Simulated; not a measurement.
**Sc3Ti4O, before and after**

The guess for Sc3Ti4O was proposed by analogy with related compounds (P-3m1, No. 164). Its size is a guess.

start.cif

```cif
data_structure
_symmetry_space_group_name_H-M 'P 1'
_symmetry_Int_Tables_number 1
_cell_length_a 2.9000
_cell_length_b 2.9000
_cell_length_c 15.9300
_cell_angle_alpha 90.000
_cell_angle_beta 90.000
_cell_angle_gamma 120.000
_cell_volume 116.02
loop_
_atom_site_label
_atom_site_type_symbol
_atom_site_fract_x
_atom_site_fract_y
_atom_site_fract_z
_atom_site_occupancy
Sc1 Sc 0.66667 0.33333 0.64286 1
Sc2 Sc 0.33333 0.66667 0.35714 1
Sc3 Sc 0.00000 0.00000 0.50000 1
Ti1 Ti 0.66667 0.33333 0.92857 1
Ti2 Ti 0.33333 0.66667 0.07143 1
Ti3 Ti 0.33333 0.66667 0.78571 1
Ti4 Ti 0.66667 0.33333 0.21429 1
O1 O 0.00000 0.00000 0.00000 1
```

These are results of DFT PBE, scalar-relativistic, plane waves, PAW, not measurements. Cutoff 420 eV, Gaussian smearing, Γ-centred meshes. Cell and atoms relax first on a coarse mesh, the cell is then made exact in the group found at 0.06 to 0.08 Å, and last on a converged mesh; the steps can't lower the symmetry of their start. Collinear spin, starting moments Ti 1.0 (×4) μB; the moments died out early, so the last step has no spin.

end.cif

```cif
data_structure
_symmetry_space_group_name_H-M 'P 1'
_symmetry_Int_Tables_number 1
_cell_length_a 3.0546
_cell_length_b 3.0546
_cell_length_c 17.6402
_cell_angle_alpha 90.000
_cell_angle_beta 90.000
_cell_angle_gamma 120.000
_cell_volume 142.54
loop_
_atom_site_label
_atom_site_type_symbol
_atom_site_fract_x
_atom_site_fract_y
_atom_site_fract_z
_atom_site_occupancy
Sc1 Sc 0.66667 0.33333 0.65796 1
Sc2 Sc 0.33333 0.66667 0.34204 1
Sc3 Sc 0.00000 0.00000 0.50000 1
Ti1 Ti 0.66667 0.33333 0.92940 1
Ti2 Ti 0.33333 0.66667 0.07060 1
Ti3 Ti 0.33333 0.66667 0.80149 1
Ti4 Ti 0.66667 0.33333 0.19851 1
O1 O 0.00000 0.00000 0.00000 1
```

The symmetry stays P-3m1 (No. 164). The volume per atom grows by 22.9 %, from 14.5 to 17.8 Å³. The shortest distance goes from 2.02 Å (Ti–O) to 2.16 Å (Ti–O).

```
Volume per atom                            : 17.82 Å³
Density                                    : 3.99 g/cm³
Energy over the elements                   : −0.57 eV/atom
Gap on the 12×12×2 mesh of the 8-atom cell : 0 eV (a metal)
```

Energies over the elements count from the elements' standard structures at the same level (O₂ as a molecule), with no fitted energy shifts.

The last run used Gaussian smearing of 0.10 eV. Symmetry constrained the relaxation, so the result can be a saddle point. Another cell of the same search, in I4/mmm, lies 83 meV/atom lower, so this cell isn't the stable form at this level.

Time and hardware: 3 of the runs behind this (PBE cell relaxation; inputs of 8 atoms) took 61 s to 10 min of wall time each, on 1 to 4 threads of Intel Xeon Platinum 8488C (Sapphire Rapids). Launch command of the longest: `dft run input.yaml --threads 4 --pin off --max-ram 10240MiB --backend cpu --events-out ev --progress --plain --runs-dir out`. The hosts were shared, and the program was a development build.
